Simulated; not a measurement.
## LaPb3: formation energy and pressure against volume per atom

All results are calculated. Plane-wave density functional theory, PAW datasets, Gaussian smearing 0.05 eV: one cell in which all forces lie under 0.002 eV/angstrom; stress (xx yy zz yz xz xy) and pressure positive in compression; site moments are of spin alone; formation energy from the elements run alike, uncorrected.

Cell of the first row (space group Pm-3m, No. 221):
```
cell vectors (Å)
   4.8855     0.0000     0.0000
   0.0000     4.8855     0.0000
   0.0000     0.0000     4.8855
atoms (fractions of the cell vectors)
La  0.00000  0.00000  0.00000
Pb  0.00000  0.50000  0.50000
Pb  0.50000  0.50000  0.00000
Pb  0.50000  0.00000  0.50000
```

Settings of every row: paw set soft_2; functional PBE; spin treatment none; moment partition spheres; spin axis none; wave cutoff 420 eV; k mesh 8x8x8; SCF start atoms; lower state search light; symmetry use detected.

Atom first moment, atom hubbard u: 0 on all atoms.

Limits: formation energy without spin-orbit coupling on heavy elements.

```
row  volume per atom (Å³)  formation energy (eV per atom)  pressure (GPa)  energy above relaxed cell (meV per atom)
  1                29.151                         -0.4244           3.042                                     15.29
  2                29.614                               ?               ?                                         ?
  3                29.816                         -0.4343           1.738                                      5.43
  4                30.161                         -0.4374           1.120                                      2.35
  5                30.231                         -0.4378           0.999                                      1.89
  6                30.848                         -0.4397           0.000                                         0
  7                31.465                          -0.438          -0.895                                      1.76
  8                32.082                          -0.433          -1.695                                      6.78
  9                33.007                           -0.42          -2.738                                      19.7
 10                33.933                         -0.4016          -3.618                                     38.17
```

Question: what formation energy and pressure should row 2 give?

Worked fit of formation energy. Take u = (V_r/V)^(2/3) − 1 with V_r = 30.848 Å³ an atom, which is twice the finite (Eulerian) strain; such expansions in the strain, on which the Birch-Murnaghan equation of state is built, carry the rest volume and the bulk modulus. The shown rows have u = 0.03844, 0.02294, 0.01513, 0.01356, 0, -0.01312, -0.02581, -0.0441, -0.06157. Least squares give formation energy = −0.43973 + 0.0001 × u + 10.256 × u² + 3.11 × u³ eV per atom; a parabola predicts inner rows, each left out in turn, worse (root mean square 0.0001 against 5.7e-05 eV per atom). The rows lie off it by 0.0000, 0.0000, 0.0000, 0.0000, 0.0000, 0.0000, 0.0000, 0.0001, 0.0000. The withheld row has u = 0.02759, so the fit gives −0.43973 + 0.0001 × (0.02759) + 10.256 × (0.02759)² + 3.11 × (0.02759)³ = -0.4319 eV per atom.

The calculation gave -0.4319 eV per atom. The fit meets it to the printed digit.

Worked fit of pressure. Take u = (V_r/V)^(2/3) − 1 with V_r = 30.848 Å³ an atom, which is twice the finite (Eulerian) strain; such expansions in the strain, on which the Birch-Murnaghan equation of state is built, carry the rest volume and the bulk modulus. The shown rows have u = 0.03844, 0.02294, 0.01513, 0.01356, 0, -0.01312, -0.02581, -0.0441, -0.06157. Least squares give pressure = −0.0005 + 70.901 × u + 207.89 × u² + 172.9 × u³ GPa; a parabola predicts inner rows, each left out in turn, worse (root mean square 0.005 against 0.00058 GPa). The rows lie off it by 0.000, 0.001, 0.000, -0.001, 0.001, 0.000, 0.000, 0.000, 0.000. The pressure vanishes at u = 0.0000, or V = 30.85 Å³ an atom, and there the bulk modulus at fixed shape and fractions is B = −V dP/dV = (2/3)(1 + u) dP/du = 47.3 GPa. The withheld row has u = 0.02759, so the fit gives −0.0005 + 70.901 × (0.02759) + 207.89 × (0.02759)² + 172.9 × (0.02759)³ = 2.118 GPa.

The calculation gave 2.117 GPa. The fit lies 0.001 GPa (0.015 % of the column's range) above it, one unit of the last digit.

The other values of row 2: energy above relaxed cell 7.85 meV per atom.

Run times: 10 timed runs behind this (PBE single point; inputs of 4 atoms) took 1.8 to 2.3 s of wall time each (median 1.9 s), on 4 threads of Intel Xeon Platinum 8488C (Sapphire Rapids). Launch command: `dft run input.yaml --threads 4 --pin off --max-ram 7168MiB --backend cpu --events-out ev --progress --plain --runs-dir out`. The hosts were shared, and the program was a development build.
